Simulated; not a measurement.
# Ga2AsP: the cell at several levels of theory

Aim: relax Ga2AsP, ordered on the wurtzite lattice (Pmc2_1) with 8 atoms a cell with PBE and r2SCAN and see how far the functionals disagree on the cell. This is a trial cell built on a prototype, not taken from a measured structure, and it needn't be the compound's ground state.

Program: an electronic-structure code. PAW datasets, plane waves, zero pressure. (Calculated; spin-unpolarised; the phase may be known or hypothetical.)

**1. The cell**

This is the cell as the run starts from it, not yet at rest; its lengths are not the crystal's.

It is orthorhombic, Pmc2_1 (No. 26); conventional cell a = 3.782 Å, b = 6.551 Å, c = 6.177 Å, 19.13 Å³ an atom. P has 4 Ga at 2.32 Å; As has 4 Ga at 2.32 Å; Ga has 2 As at 2.32 Å and 2 P at 2.32 Å; Ga has 2 P at 2.32 Å and 2 As at 2.32 Å.

Structure file:

Space group Pmc2_1 (No. 26). a = 3.782 Å, b = 6.551 Å, c = 6.177 Å, α = 90.00°, β = 90.00°, γ = 90.00°
| atom | site | symmetry | x | y | z |
| --- | --- | --- | --- | --- | --- |
| P | 2a | m.. | 0.0000 | 0.6667 | 0.0000 |
| As | 2b | m.. | 0.5000 | 0.1667 | 0.0000 |
| Ga | 2a | m.. | 0.0000 | 0.6667 | 0.3750 |
| Ga | 2b | m.. | 0.5000 | 0.1667 | 0.3750 |

**2. Relaxing with PBE**

Contents of input.yaml:

```yaml
crystal:
  lattice:
    - [3.7824204111, 0.0, 0.0]
    - [0.0, 6.5513443277, 0.0]
    - [0.0, 0.0, 6.1766925314]
  atoms:
    - { symbol: P, position: [0.0, 0.6666666667, 0.0] }
    - { symbol: As, position: [0.5, 0.1666666667, 0.0] }
    - { symbol: As, position: [0.5, 0.8333333333, 0.5] }
    - { symbol: P, position: [0.0, 0.3333333333, 0.5] }
    - { symbol: Ga, position: [0.0, 0.6666666667, 0.375] }
    - { symbol: Ga, position: [0.5, 0.1666666667, 0.375] }
    - { symbol: Ga, position: [0.5, 0.8333333333, 0.875] }
    - { symbol: Ga, position: [0.0, 0.3333333333, 0.875] }
kpoints:
  mp_grid: { grid: [6, 4, 4] }
hamiltonian:
  xc: pbe
scf:
  occupations: { method: fermi_dirac, width: 0.02 }
relax:
  f_tol: 0.005
  cell: {}
```

On the command line:

```bash
$ dft run input.yaml --threads 2 --pin off --max-ram 29491MiB --backend cpu --events-out ev --progress --plain --runs-dir out
```

What it wrote:

```text
Engine: dft, x86_64-unknown-linux-gnu
Pseudopotentials: kind: paw
Pseudopotential: P, paw, valence charge 5, recommended cutoff 420 eV (normal), P.paw
Pseudopotential: As, paw, valence charge 15, recommended cutoff 420 eV (normal), As.paw
Pseudopotential: Ga, paw, valence charge 13, recommended cutoff 420 eV (normal), Ga.paw
Functional definition: PBE
  parameter kappa = 0.804
  parameter beta = 0.06672455060314922
  exchange = pbe_x(kappa = kappa, mu = beta*pi^2/3)
  correlation = pbe_c(beta = beta)
Crystal: 8 atoms, lattice volume = 153.058 Å³
Basis set: ecut = 420 eV, 3013 PW (Γ), exchange–correlation on 54×90×90 points (8 copies of the dense FFT grid, shifted against one another)
Bands: 56, of which v1, the nominal top of the filled ones, is band 46 counted from 1 (45 counted from 0)
Symmetry: 4 space group operations
Space group: Pmc21 (ITA 26), of the structure as read, at distance tolerance 5.3e-5 Å
k-points: 36 of 96 (time reversal used)
Non-local potential: P, projectors of the file, l = 0: 2, l = 1: 2, l = 2: 2
Non-local potential: As, projectors of the file, l = 0: 2, l = 1: 2, l = 2: 3, l = 3: 1
Non-local potential: Ga, projectors of the file, l = 0: 2, l = 1: 2, l = 2: 3, l = 3: 1
PAW form: soft (Blöchl's): semilocal exchange-correlation on the pseudo side does not see the compensation charge
PAW one-centre angular grid: P, 110 points (default); XC on 64 Gauss nodes
PAW one-centre angular grid: As, 590 points (default); XC on 64 Gauss nodes
PAW one-centre angular grid: Ga, 590 points (default); XC on 64 Gauss nodes
Initial density: superposition of atomic densities (neutral atoms: chi_scale 0, normalization atom), corrected by the library's trained network
Initial wavefunctions: pseudopotential atomic-orbital guess
Functional: x = pbe(κ = 0.804, μ = 0.2195149727645171), c = pbe(β = 0.06672455060314922)
SCF iter   1: F=—  HF=-26357.594895 eV  |F-HF|=—  |Δ(HF+E_count)|=         —  Δρ=1.30e-3  dr2=3.84e-3  ethr=1.77e-3  ⟨swp⟩=7.0  Hψ=8829  notcnv=0  defer=1
preconditioner: auto → Resta (q_TF=auto, 2.506 Å⁻¹)  ε∞=4.0  [insulator: Δε(μ)=1.209 eV  Ē_g=14.719 eV  σ=0.020 eV  W_gap=1.00  n_scr=38 (ndim 8)  ℏωp=25.5 eV  f_vac=0.033  D(μ)=0.00/eV (n_scr^D=0)  ε∞_Penn≈4.0]
SCF iter   2: F=—  HF=-26357.591974 eV  |F-HF|=—  |Δ(HF+E_count)|=   2.92e-3  Δρ=6.51e-4  dr2=7.94e-4  ethr=4.18e-6  ⟨swp⟩=3.0  Hψ=3238  notcnv=0  defer=139
SCF iter   3: F=—  HF=-26357.592022 eV  |F-HF|=—  |Δ(HF+E_count)|=   4.86e-5  Δρ=1.92e-4  dr2=4.88e-5  ethr=8.64e-7  ⟨swp⟩=2.0  Hψ=3160  notcnv=0  defer=139
SCF iter   4: F=—  HF=-26357.591994 eV  |F-HF|=—  |Δ(HF+E_count)|=   2.83e-5  Δρ=8.28e-5  dr2=1.20e-5  ethr=5.31e-8  ⟨swp⟩=2.0  Hψ=3530  notcnv=0  defer=139
SCF iter   5: F=—  HF=-26357.592002 eV  |F-HF|=—  |Δ(HF+E_count)|=   8.28e-6  Δρ=2.94e-5  dr2=1.61e-6  ethr=1.31e-8  ⟨swp⟩=2.0  Hψ=3139  notcnv=0  defer=139
SCF iter   6: F=—  HF=-26357.592004 eV  |F-HF|=—  |Δ(HF+E_count)|=   1.81e-6  Δρ=1.19e-5  dr2=3.40e-7  ethr=1.75e-9  ⟨swp⟩=2.0  Hψ=3530  notcnv=0  defer=139
SCF iter   7: F=-26357.592004 eV  HF=-26357.592004 eV  |F-HF|=2.34e-8  |Δ(HF+E_count)|=   2.08e-7  Δρ=3.94e-6  dr2=2.02e-8  ethr=1.09e-10  ⟨swp⟩=5.1  Hψ=8090  notcnv=0
SCF 1 converged in 7 iterations: F = -26357.592004 eV  dr2 = 2.02e-8
relax step   1: F+E_penalty+E_count = -26357.59200402 eV  Δ(F+E_penalty+E_count) = +0.000e0 eV  max|allowed force component| = 8.221e-1 eV/Å  Δτ_max = 0.0000 Å  P = +14.673 GPa  Ω = 153.058 Å³  (7 SCF iters, dr2 threshold 1.00e-7 eV, accepted)
Crystal: 8 atoms, lattice volume = 170.309 Å³
Basis set: ecut = 420 eV, 3327 PW (Γ), exchange–correlation on 54×90×90 points (8 copies of the dense FFT grid, shifted against one another)
Initial density: handed on by an earlier stage of this run
Initial wavefunctions: those handed on with the density
iter 1 solved again at ethr=7.59e-5 eV; its pass at ethr=3.10e-3 eV (dr2=6.99e-2 eV) is discarded
SCF iter   1: F=—  HF=-26358.611446 eV  |F-HF|=—  |Δ(HF+E_count)|=         —  Δρ=7.19e-3  dr2=7.04e-2  ethr=7.59e-5  ⟨swp⟩=3.0  Hψ=11459  notcnv=0
preconditioner: auto → Resta (q_TF=auto, 2.462 Å⁻¹)  ε∞=3.9  [insulator: Δε(μ)=1.073 eV  Ē_g=14.276 eV  σ=0.020 eV  W_gap=1.00  n_scr=42 (ndim 8)  ℏωp=24.1 eV  f_vac=0.061  D(μ)=0.00/eV (n_scr^D=0)  ε∞_Penn≈3.9]
SCF iter   2: F=—  HF=-26358.605283 eV  |F-HF|=—  |Δ(HF+E_count)|=   6.16e-3  Δρ=4.01e-3  dr2=2.43e-2  ethr=7.59e-5  ⟨swp⟩=2.3  Hψ=2460  notcnv=0
SCF iter   3: F=—  HF=-26358.608263 eV  |F-HF|=—  |Δ(HF+E_count)|=   2.98e-3  Δρ=8.17e-4  dr2=1.38e-3  ethr=2.64e-5  ⟨swp⟩=3.9  Hψ=4080  notcnv=0
SCF iter   4: F=—  HF=-26358.608757 eV  |F-HF|=—  |Δ(HF+E_count)|=   4.94e-4  Δρ=4.85e-4  dr2=4.76e-4  ethr=1.50e-6  ⟨swp⟩=2.0  Hψ=4023  notcnv=0
SCF iter   5: F=—  HF=-26358.608978 eV  |F-HF|=—  |Δ(HF+E_count)|=   2.21e-4  Δρ=1.51e-4  dr2=6.45e-5  ethr=5.17e-7  ⟨swp⟩=2.0  Hψ=3329  notcnv=0
SCF iter   6: F=—  HF=-26358.609077 eV  |F-HF|=—  |Δ(HF+E_count)|=   9.90e-5  Δρ=6.59e-5  dr2=1.15e-5  ethr=7.01e-8  ⟨swp⟩=2.0  Hψ=3672  notcnv=0
SCF iter   7: F=—  HF=-26358.609095 eV  |F-HF|=—  |Δ(HF+E_count)|=   1.74e-5  Δρ=2.74e-5  dr2=1.29e-6  ethr=1.25e-8  ⟨swp⟩=2.0  Hψ=3672  notcnv=0
SCF iter   8: F=-26358.609098 eV  HF=-26358.609098 eV  |F-HF|=2.43e-7  |Δ(HF+E_count)|=   3.24e-6  Δρ=7.14e-6  dr2=1.12e-7  ethr=8.70e-10  ⟨swp⟩=5.0  Hψ=7467  notcnv=0
SCF 2 converged in 8 iterations: F = -26358.609098 eV  dr2 = 1.12e-7
relax step   2: F+E_penalty+E_count = -26358.60909821 eV  Δ(F+E_penalty+E_count) = -1.017e0 eV  max|allowed force component| = 1.543e-1 eV/Å  Δτ_max = 0.0579 Å  P = +3.178 GPa  Ω = 170.309 Å³  energy of the carried Pulay correction = -4.879e-3 eV  (8 SCF iters, dr2 threshold 8.00e-7 eV, accepted)
Crystal: 8 atoms, lattice volume = 176.056 Å³
Basis set: ecut = 420 eV, 3487 PW (Γ), exchange–correlation on 54×90×90 points (8 copies of the dense FFT grid, shifted against one another)
iter 1 solved again at ethr=7.56e-6 eV; its pass at ethr=3.10e-3 eV (dr2=6.96e-3 eV) is discarded
SCF iter   1: F=—  HF=-26358.679276 eV  |F-HF|=—  |Δ(HF+E_count)|=         —  Δρ=2.17e-3  dr2=7.14e-3  ethr=7.56e-6  ⟨swp⟩=3.7  Hψ=11507  notcnv=0
preconditioner: auto → Resta (q_TF=auto, 2.449 Å⁻¹)  ε∞=3.8  [insulator: Δε(μ)=0.845 eV  Ē_g=14.130 eV  σ=0.020 eV  W_gap=1.00  n_scr=42 (ndim 8)  ℏωp=23.7 eV  f_vac=0.056  D(μ)=0.00/eV (n_scr^D=0)  ε∞_Penn≈3.8]
SCF iter   2: F=—  HF=-26358.678320 eV  |F-HF|=—  |Δ(HF+E_count)|=   9.56e-4  Δρ=1.23e-3  dr2=2.52e-3  ethr=7.56e-6  ⟨swp⟩=1.5  Hψ=2048  notcnv=0
SCF iter   3: F=—  HF=-26358.678334 eV  |F-HF|=—  |Δ(HF+E_count)|=   1.38e-5  Δρ=2.06e-4  dr2=1.02e-4  ethr=2.74e-6  ⟨swp⟩=2.0  Hψ=2931  notcnv=0
SCF iter   4: F=—  HF=-26358.678409 eV  |F-HF|=—  |Δ(HF+E_count)|=   7.45e-5  Δρ=8.94e-5  dr2=2.05e-5  ethr=1.11e-7  ⟨swp⟩=2.0  Hψ=3672  notcnv=0
SCF iter   5: F=—  HF=-26358.678415 eV  |F-HF|=—  |Δ(HF+E_count)|=   6.11e-6  Δρ=4.61e-5  dr2=4.67e-6  ethr=2.23e-8  ⟨swp⟩=2.0  Hψ=3672  notcnv=0
SCF iter   6: F=-26358.678419 eV  HF=-26358.678419 eV  |F-HF|=6.44e-7  |Δ(HF+E_count)|=   3.90e-6  Δρ=1.63e-5  dr2=6.14e-7  ethr=8.70e-10  ⟨swp⟩=3.5  Hψ=8809  notcnv=0
SCF 3 converged in 6 iterations: F = -26358.678419 eV  dr2 = 6.14e-7
relax step   3: F+E_penalty+E_count = -26358.67841919 eV  Δ(F+E_penalty+E_count) = -6.932e-2 eV  max|allowed force component| = 2.632e-2 eV/Å  Δτ_max = 0.0178 Å  P = +0.622 GPa  Ω = 176.056 Å³  energy of the carried Pulay correction = -6.392e-3 eV  (6 SCF iters, dr2 threshold 8.00e-7 eV, accepted)
[... 10 lines left out ...]
relax step   4: F+E_penalty+E_count = -26358.68346182 eV  Δ(F+E_penalty+E_count) = -5.043e-3 eV  max|allowed force component| = 1.834e-2 eV/Å  Δτ_max = 0.0061 Å  P = -0.017 GPa  Ω = 177.610 Å³  energy of the carried Pulay correction = -6.792e-3 eV  (5 SCF iters, dr2 threshold 8.00e-7 eV, accepted)
[... 9 lines left out ...]
relax step   5: F+E_penalty+E_count = -26358.68359532 eV  Δ(F+E_penalty+E_count) = -1.335e-4 eV  max|allowed force component| = 3.750e-3 eV/Å  Δτ_max = 0.0016 Å  P = +0.001 GPa  Ω = 177.574 Å³  energy of the carried Pulay correction = -6.783e-3 eV  (5 SCF iters, dr2 threshold 2.10e-8 eV, accepted)
[... 14 lines left out ...]
relax step   6: F+E_penalty+E_count = -26358.69335773 eV  Δ(F+E_penalty+E_count) = -9.762e-3 eV  max|allowed force component| = 3.144e-3 eV/Å  Δτ_max = 0.0000 Å  P = +0.060 GPa  Ω = 177.574 Å³  stress off target by 7.91e-2 GPa  SCF on the basis re-selected at this cell (its energy is not comparable with the rows above)  (9 SCF iters)
[... 10 lines left out ...]
relax step   7: F+E_penalty+E_count = -26358.69335598 eV  Δ(F+E_penalty+E_count) = +1.753e-6 eV  max|allowed force component| = 9.408e-4 eV/Å  Δτ_max = 0.0003 Å  P = +0.001 GPa  Ω = 177.729 Å³  energy of the carried Pulay correction = -3.404e-5 eV  (4 SCF iters, dr2 threshold 1.56e-8 eV, accepted)
iter 1 solved again at ethr=4.39e-7 eV; its pass at ethr=3.10e-3 eV (dr2=4.04e-4 eV) is discarded
SCF iter   1: F=—  HF=-26358.692998 eV  |F-HF|=—  |Δ(HF+E_count)|=         —  Δρ=9.08e-5  dr2=3.10e-7  ethr=4.39e-7  ⟨swp⟩=3.1  Hψ=12915  notcnv=0
eigensolver tolerance schedule: the retry pair's looser diagonalisation over-reported the residual by 1301.49 of it (diagonalisation noise at 0.23 of the residual, at the tolerance the schedule requests for it); recorded, not acted on — ethr = c·dr2/N_el stays at c = 1.0e-1
SCF iter   2: F=—  HF=-26358.693293 eV  |F-HF|=—  |Δ(HF+E_count)|=   2.95e-4  Δρ=4.59e-5  dr2=8.84e-8  ethr=3.37e-10  ⟨swp⟩=3.1  Hψ=4729  notcnv=0
SCF iter   3: F=—  HF=-26358.693385 eV  |F-HF|=—  |Δ(HF+E_count)|=   9.22e-5  Δρ=1.23e-5  dr2=1.24e-8  ethr=9.61e-11  ⟨swp⟩=2.0  Hψ=3288  notcnv=0
SCF iter   4: F=—  HF=-26358.693392 eV  |F-HF|=—  |Δ(HF+E_count)|=   6.95e-6  Δρ=6.17e-7  dr2=1.03e-9  ethr=1.35e-11  ⟨swp⟩=2.0  Hψ=3318  notcnv=0
SCF iter   5: F=—  HF=-26358.693392 eV  |F-HF|=—  |Δ(HF+E_count)|=   1.24e-9  Δρ=2.97e-7  dr2=2.19e-10  ethr=1.12e-12  ⟨swp⟩=2.0  Hψ=3332  notcnv=0
SCF iter   6: F=-26358.693392 eV  HF=-26358.693392 eV  |F-HF|=3.64e-11  |Δ(HF+E_count)|=  4.15e-10  Δρ=1.72e-7  dr2=3.25e-11  ethr=1.00e-12  ⟨swp⟩=5.0  Hψ=7423  notcnv=0
SCF 8 converged in 6 iterations: F = -26358.693392 eV  dr2 = 3.25e-11
relax step   8: F+E_penalty+E_count = -26358.69339183 eV  Δ(F+E_penalty+E_count) = -3.585e-5 eV  max|allowed force component| = 9.396e-4 eV/Å  Δτ_max = 0.0000 Å  P = +0.001 GPa  Ω = 177.729 Å³  stress off target by 7.55e-4 GPa  SCF on the basis re-selected at this cell (its energy is not comparable with the rows above)  (6 SCF iters)
basis re-selected at this cell: Δ(F+E_penalty+E_count) = -3.585e-5 eV, ΔP = -0.000 GPa vs the last step (what re-selecting the basis moved, of the pressure what is left beyond the Pulay correction that the steps carried, after the strain that the cell walked since its last selection, with what the two solves' SCF thresholds leave and, on support functions, any second-order correction that the steps lacked; it is no measure of the basis error at this ecutwfc). This SCF's stress stands 7.55e-4 GPa from its target on what of the cell is left free (relax.cell.stress_tol is 5.00e-2 GPa) and its largest allowed force component is 9.40e-4 eV/Å (relax.f_tol is 5.00e-3 eV/Å): within both
SCF converged after 6 iterations
Free energy (F): -26358.693392 eV
Harris-Foulkes:  -26358.693392 eV  (|F-HF|=3.64e-11)
Internal energy: -26358.693392 eV  (E = F + TS)
E sigma→0 (E₀):  -26358.693392 eV
Fermi energy:    7.727507 eV
--- Per-component energies (eV) ---
  E_band       = -782.401621
  E_kinetic    = 807.239585
  E_local      = -12771.992086  (includes V_loc(G=0)·N_el)
  E_nonlocal   = 426.400629
  E_hartree    = 6232.686706
  E_xc         = -556.161170
  E_vxc        = -509.965313  (∫ρ·V_xc dr)
  E_paw        = -12766.528992  (= ΣΔE_a)
  E_vpaw       = -1199.456924  (= ΣTr[D̂ρ^β])
  E_aug_tail   = -0.000435  (compensation charges beyond the density's cutoff)
  E_ewald      = -7730.337629
  E_smearing   = -0.000000  (= −TS)
  E_closure    = 0.000000  (closes the sum)
  Σ components = -26358.693392   (vs F -26358.693392, Δ=0.00e0)
--- Forces (eV/Å), atoms counted from 1 ---
  atom   1  P      0.00000000     0.00019698     0.00014515
  atom   2  As     0.00000000     0.00006037     0.00012877
  atom   3  As     0.00000000    -0.00006037     0.00012877
  atom   4  P      0.00000000    -0.00019698     0.00014515
  atom   5  Ga     0.00000000    -0.00064918    -0.00021995
  atom   6  Ga     0.00000000     0.00093963    -0.00005393
  atom   7  Ga    -0.00000000    -0.00093963    -0.00005393
  atom   8  Ga    -0.00000000     0.00064918    -0.00021995
  max |Σ_I F_I| component: 6.47e-8 eV/Å
--- Stress (GPa, compression-positive) ---
        0.000375      -0.000000       0.000000
       -0.000000       0.000407       0.000000
        0.000000       0.000000       0.000755
  P = ⅓ Tr σ = 0.0005 GPa (0.005 kbar)
--- Relaxed structure (6 steps of the walk, 6 accepted, 2 SCFs on fresh bases) ---
  F+E_penalty+E_count = -26358.69339183 eV   max|allowed force component| = 9.396e-4 eV/Å   (the final SCF, on the basis selected at the relaxed cell)
  cell:  # Å, volume = 177.7290 Å³
    - [3.9657576824390213, -1.2937444117218296e-33, -3.200315123732947e-33]
    - [-2.2408310531410407e-33, 6.864054825984275, 3.810631406258227e-17]
    - [-5.22611459711826e-33, 3.592712788341062e-17, 6.529070610630847]
  atoms:
    - { symbol: P, position: [7.955925600639195e-36, 0.6644769638996263, 0.0003429763452687553] }
    - { symbol: As, position: [0.4999999999999999, 0.1684211977112585, 0.000572877465257648] }
    - { symbol: As, position: [0.4999999999999999, 0.8315788022887417, 0.5005728774652577] }
    - { symbol: P, position: [7.955925600639088e-36, 0.3355230361003738, 0.5003429763452688] }
    - { symbol: Ga, position: [-1.113829584089481e-35, 0.6594356047666425, 0.3679089184063912] }
    - { symbol: Ga, position: [0.4999999999999999, 0.17426413196204465, 0.3811752277830825] }
    - { symbol: Ga, position: [0.4999999999999999, 0.8257358680379556, 0.8811752277830824] }
    - { symbol: Ga, position: [7.955925600639345e-36, 0.34056439523335746, 0.8679089184063913] }
```

Run time: 86 s. Hardware: 2 threads of AMD EPYC 7R13 (Zen 3), shared host; peak memory 0.75 GiB.

The path of the relaxation:

```csv
step,energy change (meV/atom),largest force (eV/Å),pressure (GPa),volume (Å³/atom)
1,0.0,0.8221,14.67,19.132
2,-127.1,0.1543,3.18,21.289
3,-135.8,0.0263,0.62,22.007
4,-136.4,0.0183,-0.02,22.201
5,-136.4,0.0037,0.00,22.197
6,-137.7,0.0031,0.06,22.197
7,-137.7,0.0009,0.00,22.216
8,-137.7,0.0009,0.00,22.216
```

Step 6 solves the same cell on a plane-wave basis chosen anew, so the energy can jump there without a move.

The table lists every geometry solved, with passes on a fresh basis, whose energies don't compare exactly with the rows above.

|  | before | after | change |
| --- | --- | --- | --- |
| a (Å) | 3.782 | 3.966 | +4.85 % |
| b (Å) | 6.551 | 6.864 | +4.77 % |
| c (Å) | 6.177 | 6.529 | +5.70 % |
| volume (Å³/atom) | 19.132 | 22.216 | +16.12 % |
| shortest distance (Å) | 2.316 | 2.386 | +2.99 % |
| space group | Pmc2_1 | Pmc2_1 | same |

[end of part 1 of 2]
